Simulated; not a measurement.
## Forms of Be3Se2O: one energy to predict

Method: DFT PBE, scalar-relativistic, plane waves, PAW. Settings: cutoff 420 eV, Γ-centred meshes spaced at most about 0.3 Å⁻¹ (2π included), Gaussian smearing. No spin polarisation.

These are static total energies at zero pressure. Rows are sorted by volume; energies count from the lowest form computed. Coordination counts O or Se atoms around Be (for each partner element, those within 1.25 times its shortest distance or 1.15 times the sum of covalent radii, where it is the nearest in units of that sum or under 1.3; a plus sign parts groups by distance over the sum of covalent radii; a slash parts the counts of unlike sites). The table shows 6 of 12 forms computed.

| row | form | source | atoms | coordination | V (Å³/atom) | gap on mesh (eV) | ΔE (meV/atom) |
| --- | --- | --- | --- | --- | --- | --- | --- |
| 1 | Cmc2_1 | invented | 12 | Be 4 | 13.2 | 3.04 | 26 |
| 2 | I-4m2 | invented | 6 | Be 4 | 13.3 | 2.04 | 157 |
| 3 | Imm2 | invented | 6 | Be 2+2/4 | 13.4 | 1.50 | ? |
| 4 | P6_3/mmc | invented | 12 | Be 3/4 | 18.5 | 1.05 | 457 |
| 5 | P-62m | invented | 6 | Be 3 | 26.0 | 2.88 | 69 |
| 6 | P1 | invented | 12 | Be 3 | 27.2 | 4.09 | 0 |

The cell of row 3:

```cif
data_structure
_symmetry_space_group_name_H-M 'Imm2'
_symmetry_Int_Tables_number 44
_cell_length_a 3.4080
_cell_length_b 10.1704
_cell_length_c 4.6362
_cell_angle_alpha 90.000
_cell_angle_beta 90.000
_cell_angle_gamma 90.000
_cell_volume 160.69
loop_
_atom_site_label
_atom_site_type_symbol
_atom_site_symmetry_multiplicity
_atom_site_Wyckoff_symbol
_atom_site_fract_x
_atom_site_fract_y
_atom_site_fract_z
_atom_site_occupancy
Be1 Be 4 d 0.00000 0.13351 0.20660 1
Be2 Be 2 b 0.50000 0.00000 0.82369 1
Se1 Se 4 d 0.00000 0.33783 0.00174 1
O1 O 2 a 0.00000 0.00000 0.00963 1
```

**Question.** Estimate the missing energy, and say where the row ranks.

**Answer.** 69 meV/atom, which puts it level, within the accuracy, with row 5 and below row 2. Counting O or Se atoms around Be, row 3 has Be 2+2/4 and the lowest form (row 6) has Be 3.

An observed structure of this formula, if there is one, may be missing.

Weakly bound directions are ill-defined at this level, which has no dispersion term (P1, P-62m, P6_3/mmc), and this can change margins and order among such cells. Kohn–Sham gaps at this level usually fall short of measured ones. Cells relaxed within their symmetry can be saddle points. Some structure types and database cells were kept out of the candidates from the start, so a known form may be missing.
